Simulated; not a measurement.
# TiO (F-43m): notebook, part 2 of 3

The steps go on from the part before.

### 3 Band structure, HSE03

input reads:

```
crystal:
  lattice:
    - [0.0, 2.46929163, 2.46929163]
    - [2.46929163, 0.0, 2.46929163]
    - [2.46929163, 2.46929163, 0.0]
  atoms:
    - { symbol: Ti, position: [0.0, 0.0, 0.0] }
    - { symbol: O, position: [0.25, 0.25, 0.25] }
hamiltonian:
  xc: { exchange: pbe, correlation: pbe, exx: { coeff: 0.25, omega: 0.3 } }
  pseudopotentials: { kind: paw }
kpoints:
  mp_grid: { grid: [5, 5, 5] }
  band_path:
    path:
      - [[0.0, 0.0, 0.0], [0.5, 0.0, 0.5], [0.5, 0.25, 0.75], [0.375, 0.375, 0.75], [0.0, 0.0, 0.0], [0.5, 0.5, 0.5], [0.625, 0.25, 0.625], [0.5, 0.25, 0.75], [0.5, 0.5, 0.5], [0.375, 0.375, 0.75]]
      - [[0.625, 0.25, 0.625], [0.5, 0.0, 0.5]]
    npoints: 4
scf:
  occupations: { method: fermi_dirac, width: 0.05 }
  n_extra_bands: 6
output:
  forces: true
  stress: true
  eigenvalues: true
  fatbands: false
  write_density: true
  write_potential: true
  elf: true
  volumetric_format: npy
```

Potentials or basis: built-in PAW.

Log:

```text
Warning: output.stress: scf.convergence.dr2_threshold = 1e-7 eV (the SCF's general default) is looser than the 2e-10 eV advised for a printed stress (1e-10 eV for each atom of the cell: 2). What an SCF threshold leaves in a stress goes as its square root, and in the free energy as the threshold itself, and one threshold admits the most on a small cell: of the crystals measured, under no hybrid functional and no lock of the moments, on runs that ended without the residual-converged pass, on stresses that held no estimate of that error, the worst erred by over 100 MPa in a component at 1e-7 eV an atom and by under 5 at 1e-10. Set scf.convergence.dr2_threshold to 2e-10 eV or tighter. The threshold is an SCF's pass mark: one that does not reach it within its budget of iterations ends unconverged, or closes short of it on a stop that the run arms, and scf.convergence.dr2_threshold's page says what that costs each kind of run
Warning: output.stress: scf.exx.energy_threshold = 1e-6 eV is looser than the 2e-8 eV advised for a stress under a hybrid functional (1e-8 eV for each atom of the cell: 2). Every SCF of the exchange loop can meet its threshold on dr2 while the loop round them stops early: no threshold on dr2 bounds what that leaves in the stress. Set scf.exx.energy_threshold to 2e-8 eV or tighter. The threshold is the loop's pass mark: a loop that does not reach it within its budget of cycles ends unconverged, and scf.exx.energy_threshold's page has the law
scf.n_extra_bands = 6 over 9 filled bands (N_el = 18.0): the run solves 15 bands
GPUs: using 1 of 1 available (devices: 1).
Engine: dft, x86_64-unknown-linux-gnu
Pseudopotentials: kind: paw
Pseudopotential: Ti, paw, valence charge 12, recommended cutoff 420 eV (normal), Ti.paw
Pseudopotential: O, paw, valence charge 6, recommended cutoff 420 eV (normal), O.paw
Functional definition: unnamed
  parameter a_1 = 0.25
  parameter omega_1 = 0.3/angstrom
  exchange = pbe_x + (-a_1)*pbe_x_sr(omega_1) + a_1*exact_x_sr(omega_1)
  correlation = pbe_c
device memory: the entry about to start is reckoned to put 0.4 GiB on a device that reports 50.6 GiB free (of which the cap on the GPU budget leaves the run 18.0 GiB)
GPU FFT provider: cuFFT
GPU libraries: cuBLAS 13.8.2, cuFFT 12.4.0, cuSOLVER 12.3.4
Crystal: 2 atoms, lattice volume = 30.113 Å³
Basis set: ecut = 420 eV, 609 PW (Γ), exchange–correlation on 48×48×48 points (8 copies of the dense FFT grid, shifted against one another)
Bands: 15, of which v1, the nominal top of the filled ones, is band 9 counted from 1 (8 counted from 0)
Symmetry: 24 space group operations
Space group: F-43m (ITA 216), of the structure as read, at distance tolerance 3.1e-5 Å
k-points: 10 of 125 (time reversal used)
Non-local potential: Ti, projectors of the file, l = 0: 3, l = 1: 2, l = 2: 3, l = 3: 1
Non-local potential: O, projectors of the file, l = 0: 2, l = 1: 2, l = 2: 1
PAW form: soft (Blöchl's): semilocal exchange-correlation on the pseudo side does not see the compensation charge
PAW frozen core: Ti, regenerated for the run's functional, and the local potential with it (the file was generated under x = pbe(κ = 0.804, μ = 0.2195149727645171), c = pbe(β = 0.06672455060314922))
PAW frozen core: O, regenerated for the run's functional, and the local potential with it (the file was generated under x = pbe(κ = 0.804, μ = 0.2195149727645171), c = pbe(β = 0.06672455060314922))
PAW one-centre angular grid: Ti, 590 points (default); XC on 64 Gauss nodes
PAW one-centre angular grid: O, 110 points (default); XC on 96 Gauss nodes
Initial density: superposition of atomic densities (neutral atoms: chi_scale 0, normalization atom), corrected by the library's trained network
Initial wavefunctions: pseudopotential atomic-orbital guess
GPU buffer pool allocated for 13824 grid points (all kernels)
GPU transforms: local potential and band sums: pruned to the plane-wave sphere, on 24×24×24
Functional: x = pbe(κ = 0.804, μ = 0.2195149727645171), c = pbe(β = 0.06672455060314922), warm-up for x = pbe(κ = 0.804, μ = 0.2195149727645171) + 0.25 (exact − pbe) at short range (hse, ω = 0.3 Å⁻¹), c = pbe(β = 0.06672455060314922)
SCF iter   1: F=—  HF=-3068.588740 eV  |F-HF|=—  |Δ(HF+E_count)|=         —  Δρ=9.31e-3  dr2=3.14e-2  ethr=1.77e-3  ⟨swp⟩=6.5  Hψ=616  notcnv=0
preconditioner: auto → none  [metal: Δε(μ)=0.161 eV  Ē_g=10.226 eV  σ=0.050 eV  W_gap=0.50  n_scr=8 (ndim 8)  ℏωp=21.4 eV  f_vac=0.000  D(μ)=3.44/eV (n_scr^D=58)  sad-step TF]
[... 28 lines left out ...]
SCF iter   8: F=—  HF=-3067.451697 eV  |F-HF|=—  |Δ(HF+E_count)|=   2.28e-4  Δρ=8.30e-4  dr2=2.09e-4  ethr=6.70e-7  ⟨swp⟩=3.2  Hψ=283  notcnv=0
SCF iter   9: F=-3067.451600 eV  HF=-3067.451606 eV  |F-HF|=6.25e-6  |Δ(HF+E_count)|=   9.15e-5  Δρ=1.34e-4  dr2=2.94e-5  ethr=6.70e-7  ⟨swp⟩=3.0  Hψ=263  notcnv=0
SCF 2 stopped early in 9 iterations: F = -3067.451600 eV  dr2 = 2.94e-5
hybrid outer 1: dexx = +4.942e-2 eV, tail = 1.50e-4 eV
GPU FFT provider: cuFFT
GPU libraries: cuBLAS 13.8.2, cuFFT 12.4.0, cuSOLVER 12.3.4
GPU buffer pool allocated for 13824 grid points (all kernels)
GPU transforms: local potential and band sums: pruned to the plane-wave sphere, on 24×24×24
Exchange kernel: α = 0.2500, screened, ω = 0.3000 Å⁻¹, Wigner–Seitz truncation, v(0) = 502.5745 eV·Å³, q-mesh 5×5×5, nearest image of the exchange supercell L = 17.46 Å, pair-density grid 15×15×15, without the augmentation charges, whose exchange is taken in its separable form by FFT convolution over the k-point mesh (sized by the pseudopotential files, 20×20×20 at the most), smooth part of the exact exchange by density-matrix convolution in up to 1.22 GiB of GPU memory as planned if the GPU has room (build and FFT work areas not counted)
Frozen-core exchange: fock
SCF iter   1: F=—  HF=-3067.450481 eV  |F-HF|=—  |Δ(HF+E_count)|=         —  Δρ=1.84e-4  dr2=1.24e-5  ethr=4.17e-6  ⟨swp⟩=3.0  Hψ=343  notcnv=0
preconditioner: auto → none  [insulator: Δε(μ)=0.192 eV  Ē_g=8.718 eV  σ=0.050 eV  W_gap=0.59  n_scr=8 (ndim 8)  ℏωp=19.1 eV  f_vac=0.001  D(μ)=2.78/eV (n_scr^D=26)]
SCF iter   2: F=—  HF=-3067.450484 eV  |F-HF|=—  |Δ(HF+E_count)|=   3.22e-6  Δρ=2.52e-4  dr2=1.86e-5  ethr=6.86e-8  ⟨swp⟩=3.5  Hψ=334  notcnv=0
SCF iter   3: F=—  HF=-3067.450481 eV  |F-HF|=—  |Δ(HF+E_count)|=   2.65e-6  Δρ=5.26e-5  dr2=3.32e-7  ethr=6.86e-8  ⟨swp⟩=2.4  Hψ=250  notcnv=0
SCF iter   4: F=—  HF=-3067.450482 eV  |F-HF|=—  |Δ(HF+E_count)|=   1.40e-7  Δρ=1.88e-5  dr2=1.15e-7  ethr=1.72e-9  ⟨swp⟩=3.7  Hψ=430  notcnv=0
SCF iter   5: F=-3067.450481 eV  HF=-3067.450481 eV  |F-HF|=3.49e-9  |Δ(HF+E_count)|=   9.28e-9  Δρ=5.71e-6  dr2=5.99e-9  ethr=6.25e-10  ⟨swp⟩=2.7  Hψ=262  notcnv=0
SCF 3 converged in 5 iterations: F = -3067.450481 eV  dr2 = 5.99e-9
  Residual-converged pass: ⟨swp⟩=3.0  Hψ=296  notcnv=0  max |occ|·‖R‖ = 2.0e-6 eV (tolerance 2.4e-6 eV)  dr2=6.70e-9  dr2_onsite=5.30e-10  max |Δocc| = 3.1e-11
hybrid outer 2: dexx = +2.443e-6 eV, tail = 5.72e-8 eV, Δε = 3.31e-3 eV (about 8.93e-5 eV left of the loop's levels)
device memory: the entry about to start is reckoned to put 0.3 GiB on a device that reports 52.2 GiB free (of which the cap on the GPU budget leaves the run 18.0 GiB)
NSCF: frozen V_eff on 42 k-points, pencils in batches of 32, up to order 68
hybrid SCF converged: 2 outer / 14 inner (+7 warm-up), last move |dexx| = 2.44e-6 eV, tail = 5.72e-8 eV
Stability not checked: this state was not tested for a lower state beside it, because the functional holds exact exchange (a hybrid, or Hartree-Fock), whose exchange loop this test does not read (fock_operator; see scf.lower_state_search)
Free energy (F): -3067.450482 eV
Frozen-core exchange: fock
Harris-Foulkes:  -3067.450482 eV  (|F-HF|=3.49e-9)
Internal energy: -3067.429259 eV  (E = F + TS)
E sigma→0 (E₀):  -3067.439870 eV
Entropy (-TS):   -0.021222 eV (-10.611 meV/atom)
Fermi energy:    10.392776 eV
--- Per-component energies (eV) ---
  E_band       = -258.346898
  E_kinetic    = 440.704950
  E_local      = -1332.393966  (includes V_loc(G=0)·N_el)
  E_nonlocal   = 51.634744
  E_hartree    = 516.058955
  E_xc         = -138.558674
  E_vxc        = -172.587079  (∫ρ·V_xc dr)
  E_exx        = -54.801801  (= α·E_x^exact, valence–valence)
  E_paw        = -1178.379070  (= ΣΔE_a)
  E_vpaw       = -168.220617  (= ΣTr[D̂ρ^β])
  E_aug_tail   = 0.002476  (compensation charges beyond the density's cutoff)
  E_ewald      = -1371.498939
  E_core_change = -0.197943  (= ΣΔE_core)
  E_smearing   = -0.021222  (= −TS)
  E_closure    = 0.000007  (closes the sum)
  Σ components = -3067.450482   (vs F -3067.450482, Δ=4.55e-13)
--- Forces (eV/Å), atoms counted from 1 ---
  atom   1  Ti     0.00000000    -0.00000000    -0.00000000
  atom   2  O      0.00000000    -0.00000000     0.00000000
  max |Σ_I F_I| component: 1.04e-16 eV/Å
--- Stress (GPa, compression-positive) ---
      -26.092746       0.000000      -0.000000
       -0.000000     -26.092746      -0.000000
       -0.000000      -0.000000     -26.092746
  P = ⅓ Tr σ = -26.0927 GPa (-260.927 kbar)
--- Band table (eV; the first three rows and the last of 10) ---
  k-point 0: bands = ["-53.0547", "-27.5893", "-27.5893", "-27.5893", "-12.4163", "3.1032", "3.1032", "3.1032", "8.7567", "11.0739", "11.0739", "12.9190", "12.9190", "12.9190", "23.1993"]
  k-point 1: bands = ["-53.0491", "-27.6502", "-27.5960", "-27.5960", "-12.2795", "2.6846", "3.2186", "3.2186", "10.0810", "10.8989", "10.8989", "12.4349", "12.9045", "12.9045", "19.9667"]
  k-point 2: bands = ["-53.0400", "-27.7466", "-27.6069", "-27.6069", "-12.0697", "2.4506", "3.3823", "3.3823", "10.2270", "11.0943", "11.0943", "12.3761", "12.3761", "13.8396", "16.9069"]
  k-point 9: bands = ["-53.0343", "-27.7296", "-27.6708", "-27.6325", "-11.9469", "2.6651", "3.2655", "3.6694", "8.9201", "10.4198", "11.5199", "11.8785", "12.5506", "16.2078", "18.5526"]
```

Wall time 60 s (1 × NVIDIA H100 80GB HBM3 with 2 threads of AMD EPYC 7R13 (Zen 3), shared host); peak memory 1.6 GiB.

Results:

* Free energy: -3067.4505 eV
* Pressure: -26.1 GPa
* Band gap on the k mesh: none (metal or under the smearing width)

Levels at the corners of the path, in eV from the Fermi level:
```csv
point,band 6,band 7,band 8,band 9,band 10,band 11,band 12,band 13
Γ,-7.29,-7.29,-7.29,-1.64,0.68,0.68,2.53,2.53
X,-8.17,-6.63,-6.63,-1.74,0.62,1.35,1.35,1.38
W,-7.63,-7.17,-6.65,-1.79,-0.08,1.25,1.31,2.18
K,-7.81,-6.96,-6.73,-1.71,0.44,0.74,1.67,1.90
Γ,-7.29,-7.29,-7.29,-1.64,0.68,0.68,2.53,2.53
L,-7.94,-6.99,-6.99,-0.35,0.86,0.86,1.77,1.77
U,-7.81,-6.96,-6.73,-1.71,0.44,0.74,1.67,1.90
W,-7.63,-7.17,-6.65,-1.79,-0.08,1.25,1.31,2.18
L,-7.94,-6.99,-6.99,-0.35,0.86,0.86,1.77,1.77
K,-7.81,-6.96,-6.73,-1.71,0.44,0.74,1.67,1.90
U,-7.81,-6.96,-6.73,-1.71,0.44,0.74,1.67,1.90
X,-8.17,-6.63,-6.63,-1.74,0.62,1.35,1.35,1.38
```

Caveat: the k mesh is coarse (spacing up to 0.44 Å⁻¹), so the values aren't converged, least of all with exact exchange; so large a pressure means that the cell lies far from this level's equilibrium, or that cutoff or potentials fall short; the pressure holds a Pulay correction of +0.3 GPa for the finite cutoff; the PAW data sets come from PBE, with cores solved anew for the run's functional, which leaves a small shift of forces and pressure; the thresholds are loose for stress.

[end of part 2 of 3]
